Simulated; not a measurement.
# C: a trial structure relaxed, part 2 of 2

Aim: relax a trial structure of C and see where it ends.

DFT PBE, scalar-relativistic, plane waves, PAW.

### Step 4. Full relaxation

The end of the coarse run is made exact in the group found at a tolerance of 0.06 Å and reduced to its primitive cell.

input.yaml reads:

```yaml
crystal:
  lattice:
    - [1.5082752602, -3.5903394042, 0.0]
    - [1.5082752602, 3.5903394042, 0.0]
    - [0.0, 0.0, 2.5892095076]
  atoms:
    - { symbol: C, position: [0.5, 0.5, 0.0] }
    - { symbol: C, position: [0.3018624707, 0.9954186888, 0.236312989] }
    - { symbol: C, position: [0.6981375293, 0.0045813112, 0.236312989] }
    - { symbol: C, position: [0.0045813112, 0.6981375293, 0.763687011] }
    - { symbol: C, position: [0.9954186888, 0.3018624707, 0.763687011] }
basis:
  ecutwfc: 420
kpoints:
  mp_grid: { grid: [8, 8, 10] }
hamiltonian:
  xc: pbe
scf:
  occupations: { method: gaussian, width: 0.02 }
output:
  forces: true
  stress: true
  eigenvalues: true
relax:
  adjacent_minimum: "off"
  f_tol: 0.01
  max_steps: 80
  cell: { stress_tol: 0.05 }
```

The run is started by

```sh
$ dft run input.yaml --threads 1 --pin off --max-ram 2560MiB --backend cpu --events-out ev --progress --plain --runs-dir out
```

Output (excerpt; [...] marks lines left out):

```text
Warning: RAYON_NUM_THREADS=1 ignored (pool sized by the plan → 1); use --threads N
[...]
Pseudopotentials: kind: paw
Pseudopotential: C, paw, valence charge 4, recommended cutoff 420 eV (normal), C.paw
Functional definition: PBE
[...]
Crystal: 5 atoms, lattice volume = 28.042 Å³
Basis set: ecut = 420 eV, 547 PW (Γ), exchange–correlation on 54×54×36 points (8 copies of the dense FFT grid, shifted against one another)
Bands: 15, of which v1, the nominal top of the filled ones, is band 10 counted from 1 (9 counted from 0)
Symmetry: 4 space group operations
Space group: C222 (ITA 21), of the structure as read, at distance tolerance 3.0e-5 Å
k-points: 126 of 640 (time reversal used)
[...]
SCF iter   1: F=—  HF=-1249.789674 eV  |F-HF|=—  |Δ(HF+E_count)|=         —  Δρ=1.05e-2  dr2=3.49e-2  ethr=1.77e-3  ⟨swp⟩=6.6  Hψ=10463  notcnv=0
[...]
--- Band table (eV; the first three rows and the last of 126) ---
  k-point 0: bands = ["-8.0822", "0.6216", "1.1392", "5.4437", "6.2207", "6.6720", "7.2688", "8.1287", "12.2652", "12.5451", "17.0670", "21.3678", "22.0531", "22.2835", "22.5137"]
[...]
--- Relaxed structure (3 steps of the walk, 3 accepted, 1 SCFs on fresh bases) ---
  F+E_penalty+E_count = -1249.78109425 eV   max|allowed force component| = 9.573e-4 eV/Å   (the final SCF, on the basis selected at the relaxed cell)
  cell:  # Å, volume = 28.0555 Å³
    - [1.5087691535433323, -3.5909976385920315, 0.0]
    - [1.5087691535433323, 3.5909976385920315, 0.0]
    - [0.0, 0.0, 2.5891116764560556]
  atoms:
    - { symbol: C, position: [0.5, 0.5, -5.234233504970777e-22] }
    - { symbol: C, position: [0.30188841040220427, 0.9954304317780188, 0.23628114200083117] }
    - { symbol: C, position: [0.6981115895977956, 0.004569568221981346, 0.23628114200083117] }
    - { symbol: C, position: [0.004569568221981346, 0.6981115895977956, 0.7637188579991689] }
    - { symbol: C, position: [0.9954304317780188, 0.30188841040220427, 0.7637188579991689] }
```

Run time: 16 s. Hardware: 1 thread of Intel Xeon Platinum 8488C (Sapphire Rapids), shared host; peak memory 0.42 GiB.

Relaxation path:

| step | E - E(step 1) (eV/cell) | largest force component (eV/Å) | pressure (GPa) | volume (Å³) |
| --- | --- | --- | --- | --- |
| 1 | 0.0000 | 0.0043 | 0.20 | 28.04 |
| 2 | 0.0000 | 0.0035 | 0.09 | 28.05 |
| 3 | 0.0001 | 0.0010 | 0.02 | 28.06 |
| 4 | 0.0000 | 0.0010 | 0.02 | 28.06 |

Step 1 is the start. Step 4 repeats the geometry before it on a plane-wave basis chosen anew for that cell, so its energy need not be comparable with the rows above.

Lengths and angles in the start's conventional setting:

|  | before | after | change |
| --- | --- | --- | --- |
| a (Å) | 3.017 | 3.018 | 0.0 % |
| b (Å) | 7.181 | 7.182 | 0.0 % |
| c (Å) | 2.589 | 2.589 | 0.0 % |
| volume (Å³/atom) | 5.61 | 5.61 | 0.0 % |
| shortest distance (Å) | 1.517 | 1.517 | 0.0 % |
| space group (0.01 Å) | C222 | C222 | same |

The run keeps the 4 symmetry operations of the start, so it could not have lowered the symmetry.

### Step 5. The same system, input altered

Edit input.yaml of step 4 so:

```diff
@@ -19,6 +19,7 @@
   occupations: { method: gaussian, width: 0.02 }
+  max_iter: 100
 output:
   forces: true
+  eigenvalues: true
   stress: true
-  eigenvalues: true
 relax:
@@ -28 +29,4 @@
   cell: { stress_tol: 0.05 }
+magnetization:
+  spin_polarized: true
+  initial_magnetization: 40
```

The run is started by

```sh
$ dft run input.yaml --threads 1 --pin off --max-ram 2560MiB --backend cpu --events-out ev --progress --plain --runs-dir out
```

Output (excerpt; [...] marks lines left out):

```text
Warning: RAYON_NUM_THREADS=1 ignored (pool sized by the plan → 1); use --threads N
[...]
[... 3 set-up lines as earlier in the session ...]
[...]
Crystal: 5 atoms, lattice volume = 28.042 Å³
Basis set: ecut = 420 eV, 547 PW (Γ), exchange–correlation on 54×54×36 points (8 copies of the dense FFT grid, shifted against one another)
Bands: 36, of which v1, the nominal top of the filled ones, is band 10 counted from 1 (9 counted from 0)
[... 2 set-up lines as earlier in the session ...]
Magnetic group: BNS 21.38 (UNI 136), of the structure as read, at distance tolerance 3.0e-5 Å
k-points: 126 of 640 (time reversal used)
[...]
Starting moments: Σ|m| = 40 μB on 5 of 5 sites
[...]
WARN: the starting moments were not kept: the SCF closed with an absolute magnetisation of 1.5e-6 μB, where they sum to 40 μB in size (5 sites). That is at most 0.1 of that sum. Measured as dr2_m measures the in/out step, that magnetisation stands 3.8e-13 eV from none, at or under the [...]
  atom   4  C      0.00075878    -0.00028806     0.00095205
  atom   5  C     -0.00075878     0.00028806     0.00095205
[...]
--- Stress (GPa, compression-positive) ---
        0.010918      -0.000000       0.000000
       -0.000000       0.027380      -0.000000
        0.000000      -0.000000       0.026789
  P = ⅓ Tr σ = 0.0217 GPa (0.217 kbar)
--- Band table (eV; the first three rows and the last of 252) ---
[...]
--- Relaxed structure (3 steps of the walk, 3 accepted, 1 SCFs on fresh bases) ---
  F+E_penalty+E_count = -1249.78109425 eV   max|allowed force component| = 9.520e-4 eV/Å   (the final SCF, on the basis selected at the relaxed cell)
  cell:  # Å, volume = 28.0555 Å³
    - [1.5087691189776669, -3.5909976374084414, 0.0]
    - [1.5087691189776669, 3.5909976374084414, 0.0]
    - [0.0, 0.0, 2.589111692075637]
  atoms:
    - { symbol: C, position: [0.5, 0.5, 0.0] }
    - { symbol: C, position: [0.30188840172883474, 0.9954304367068856, 0.23628111157084403] }
    - { symbol: C, position: [0.6981115982711653, 0.004569563293114642, 0.23628111157084403] }
    - { symbol: C, position: [0.004569563293114642, 0.6981115982711653, 0.763718888429156] }
    - { symbol: C, position: [0.9954304367068856, 0.30188840172883474, 0.763718888429156] }
```

Wall time 62 s (1 thread of Intel Xeon Platinum 8488C (Sapphire Rapids), shared host); peak memory 0.53 GiB.

### Step 6. A look at that input

The program finished normally, with warnings (seeded moment not kept). Its log warns: «the starting moments were not kept: the SCF closed with an absolute magnetisation of 1.5e-6 μB, where they sum to 40 μB in size (5 sites) ...»

Look at the input: magnetization.spin_polarized is true; magnetization.initial_magnetization is 40. What could go wrong: unrealistic starting moment. The run ends with a total moment of 0.00 μB. No harm here: the energy lies within 1 meV an atom of the sound run's.

To undo it: delete magnetization.spin_polarized and magnetization.initial_magnetization (the default then holds).

```tsv
run	ending	energy change	pressure (GPa)	gap (eV)	force (eV/Å)	cycles	time
step 4	converged	0	0.0	3.32	0.00	-	16 s
altered	converged	0.0 meV/atom	0.0	3.32	0.00	-	62 s
```

With the changed spin polarisation the energy stays within 0.5 meV/atom: no moment survives, so both runs end on the same non-magnetic state.

### Step 7. Outcome

The summary covers parts 1 to 2. Changes of volume or cell count from the first structure of part 1.

```
                              quantity                                                                      value
symmetry at the end (tolerance 0.02 Å)                                                  space group C222 (No. 21)
                     conventional cell  a = 3.018 Å, b = 7.182 Å, c = 2.589 Å, α = 90.00°, β = 90.00°, γ = 90.00°
                                volume                                                               5.61 Å³/atom
        energy over the standard state                                                              +0.99 eV/atom
                       gap on the mesh                                                                    3.32 eV
```

In words: The space group C222 (No. 21) is kept, and the volume per atom grows by 17.5 % from the first guess. It lies above the element's standard state, so it is metastable at best. No finished test with a distortion of lower symmetry is shown, so the end may be a saddle point.
